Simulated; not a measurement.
A plane-wave DFT run (scalar-relativistic PAW potentials unless the input names others): input and command.

```yaml
crystal:
  lattice:
    - [3.8812559077, 0.0, 0.0]
    - [-1.9406279538, 3.3612662146, 0.0]
    - [0.0, 0.0, 34.1806040247]
  atoms:
    - { symbol: Ga, position: [0.3333333333, 0.6666666667, 0.4517270087] }
    - { symbol: P, position: [0.6666666667, 0.3333333333, 0.4401663293] }
    - { symbol: Ga, position: [0.6666666667, 0.3333333333, 0.5598336707] }
    - { symbol: P, position: [0.3333333333, 0.6666666667, 0.5482729913] }
  periodic: [true, true, false]
kpoints:
  mp_grid: { grid: [12, 12, 1] }
hamiltonian:
  xc: pbe
  dispersion: d3bj
  pseudopotentials: { kind: nc }
scf:
  occupations: { method: gaussian, width: 0.02 }
output:
  forces: true
  eigenvalues: true
  stress: true
relax:
  adjacent_minimum: "off"
  f_tol: 0.01
  max_steps: 50
  constraints: [{ sites: [0, 2], fix: xy }]
```

```bash
dft run input.yaml --threads 1 --pin off --max-ram 2560MiB --backend cpu --events-out ev --progress --plain --runs-dir out
```

Abridged log:
```
Warning: output.stress: scf.convergence.dr2_threshold = 1e-7 eV (the SCF's general default) is looser than the 4e-10 eV advised for a printed stress (1e-10 eV for each atom of the cell: 4). ...
Basis set: ecut = 1088.45545 eV, 36531 PW (Γ), exchange–correlation on 90×90×750 points (8 copies of the dense FFT grid, shifted against one another)
Bands: 22, of which v1, the nominal top of the filled ones, is band 18 counted from 1 (17 counted from 0)
Symmetry: 6 space group operations
k-points: 19 of 144 (time reversal used)
SCF iter   1: F=—  HF=-4540.528916 eV  |F-HF|=—  |Δ(HF+E_count)|=         —  Δρ=2.06e-2  dr2=3.97e0  ethr=3.10e-3  ⟨swp⟩=16.3  Hψ=3854  notcnv=0
SCF iter   2: F=—  HF=-4539.909564 eV  |F-HF|=—  |Δ(HF+E_count)|=   6.19e-1  Δρ=1.20e-2  dr2=7.73e0  ethr=3.10e-3  ⟨swp⟩=6.2  Hψ=1268  notcnv=0
SCF iter   3: F=—  HF=-4539.577476 eV  |F-HF|=—  |Δ(HF+E_count)|=   3.32e-1  Δρ=6.28e-3  dr2=2.65e-1  ethr=3.10e-3  ⟨swp⟩=4.8  Hψ=997  notcnv=0
SCF iter   4: F=—  HF=-4539.537188 eV  |F-HF|=—  |Δ(HF+E_count)|=   4.03e-2  Δρ=1.88e-3  dr2=6.32e-2  ethr=7.35e-4  ⟨swp⟩=3.8  Hψ=993  notcnv=0
SCF iter   5: F=—  HF=-4539.527766 eV  |F-HF|=—  |Δ(HF+E_count)|=   9.42e-3  Δρ=6.25e-4  dr2=2.98e-2  ethr=1.76e-4  ⟨swp⟩=4.2  Hψ=910  notcnv=0
SCF iter   6: F=—  HF=-4539.524216 eV  |F-HF|=—  |Δ(HF+E_count)|=   3.55e-3  Δρ=2.36e-4  dr2=2.25e-3  ethr=8.27e-5  ⟨swp⟩=3.8  Hψ=615  notcnv=0
SCF iter   7: F=—  HF=-4539.523512 eV  |F-HF|=—  |Δ(HF+E_count)|=   7.03e-4  Δρ=9.92e-5  dr2=3.84e-4  ethr=6.24e-6  ⟨swp⟩=2.4  Hψ=936  notcnv=0
SCF iter   8: F=—  HF=-4539.523468 eV  |F-HF|=—  |Δ(HF+E_count)|=   4.42e-5  Δρ=4.62e-5  dr2=9.23e-5  ethr=1.07e-6  ⟨swp⟩=2.4  Hψ=563  notcnv=0
   ...
SCF iter   5: F=—  HF=-4540.143188 eV  |F-HF|=—  |Δ(HF+E_count)|=   2.41e-9  Δρ=1.11e-5  dr2=3.89e-7  ethr=1.41e-8  ⟨swp⟩=3.7  Hψ=923  notcnv=0
SCF iter   6: F=-4540.143188 eV  HF=-4540.143188 eV  |F-HF|=3.68e-8  |Δ(HF+E_count)|=   5.32e-8  Δρ=3.95e-6  dr2=6.61e-8  ethr=1.00e-9  ⟨swp⟩=11.1  Hψ=2869  notcnv=0
SCF 12 converged in 6 iterations: F = -4540.143188 eV  dr2 = 6.61e-8
relax step  12: F+E_penalty+E_count = -4540.14318802 eV  Δ(F+E_penalty+E_count) = -4.653e-4 eV  max|allowed force component| = 1.598e-2 eV/Å  Δτ_max = 0.0106 Å  (6 SCF iters, dr2 threshold 3.61e-7 eV, accepted)
SCF iter   1: F=—  HF=-4540.143440 eV  |F-HF|=—  |Δ(HF+E_count)|=         —  Δρ=3.59e-5  dr2=1.46e-5  ethr=2.07e-6  ⟨swp⟩=2.5  Hψ=922  notcnv=0
SCF iter   2: F=—  HF=-4540.143220 eV  |F-HF|=—  |Δ(HF+E_count)|=   2.21e-4  Δρ=2.58e-5  dr2=2.55e-5  ethr=4.05e-8  ⟨swp⟩=4.0  Hψ=1105  notcnv=0
SCF iter   3: F=—  HF=-4540.143218 eV  |F-HF|=—  |Δ(HF+E_count)|=   1.28e-6  Δρ=1.72e-5  dr2=1.35e-5  ethr=4.05e-8  ⟨swp⟩=2.8  Hψ=624  notcnv=0
SCF iter   4: F=—  HF=-4540.143217 eV  |F-HF|=—  |Δ(HF+E_count)|=   1.08e-6  Δρ=8.21e-6  dr2=1.76e-6  ethr=3.74e-8  ⟨swp⟩=1.7  Hψ=486  notcnv=0
SCF iter   5: F=—  HF=-4540.143217 eV  |F-HF|=—  |Δ(HF+E_count)|=   2.19e-7  Δρ=3.05e-6  dr2=1.51e-7  ethr=4.89e-9  ⟨swp⟩=2.2  Hψ=644  notcnv=0
SCF iter   6: F=-4540.143217 eV  HF=-4540.143217 eV  |F-HF|=2.16e-9  |Δ(HF+E_count)|=   4.66e-9  Δρ=8.82e-7  dr2=4.36e-9  ethr=2.78e-10  ⟨swp⟩=9.3  Hψ=2609  notcnv=0
SCF 13 converged in 6 iterations: F = -4540.143217 eV  dr2 = 4.36e-9
relax step  13: F+E_penalty+E_count = -4540.14321692 eV  Δ(F+E_penalty+E_count) = -2.890e-5 eV  max|allowed force component| = 6.878e-4 eV/Å  Δτ_max = 0.0022 Å  (6 SCF iters, accepted)
SCF converged after 6 iterations
Free energy (F): -4540.143217 eV
Harris-Foulkes:  -4540.143217 eV  (|F-HF|=2.16e-9)
Internal energy: -4540.143217 eV  (E = F + TS)
E sigma→0 (E₀):  -4540.143217 eV
Fermi energy:    -5.347732 eV
  E_disp       = -0.869585  (pairwise vdW)
--- Forces (eV/Å), atoms counted from 1 ---
  atom   1  Ga     0.00000000     0.00000000     0.00046680
  atom   2  P      0.00000000     0.00000000    -0.00069423
  atom   3  Ga     0.00000000     0.00000000    -0.00030953
  atom   4  P      0.00000000     0.00000000     0.00051128
--- 2D stress c σ (N/m, compression-positive) ---
       -0.366876       0.000000       0.000000
        0.000000      -0.366876       0.000000
        0.000000       0.000000       0.000000
  P = ½ c Tr σ = -0.3669 N/m
--- Relaxed structure (13 steps of the walk, 13 accepted, 0 SCFs on fresh bases) ---
  F+E_penalty+E_count = -4540.14321692 eV   max|allowed force component| = 6.878e-4 eV/Å
  cell:  # Å, volume = 445.9179 Å³
    - [3.88125590, 0.0, 0.0]
    - [-1.94062795, 3.36126621, 0.0]
    - [0.0, 0.0, 34.1806040247]
  atoms:
    - { symbol: Ga, position: [0.33333333, 0.66666666, 0.47113897] }
    - { symbol: P, position: [0.66666666, 0.33333333, 0.45008221] }
    - { symbol: Ga, position: [0.66666666, 0.33333333, 0.52886059] }
    - { symbol: P, position: [0.33333333, 0.66666666, 0.54991821] }
```

Apart from outputs and empty bands, the input differs from a reference run on usual settings in hamiltonian.pseudopotentials: not typed → {"kind": "nc"}; basis.ecutwfc: 420 → not typed. The reference, at the same start, ended its own course with largest force 0.002 eV/Å, gap on the mesh 0.45 eV. This run converged in 93 SCF iterations over all its steps (reference: 86) with a total energy on another zero, largest force 0.001 eV/Å, gap on the mesh 0.45 eV.

The run took 5.6 min on 1 thread of AMD EPYC 9R45 96-Core Processor (Zen 5) (shared host), peak memory 1.4 GiB.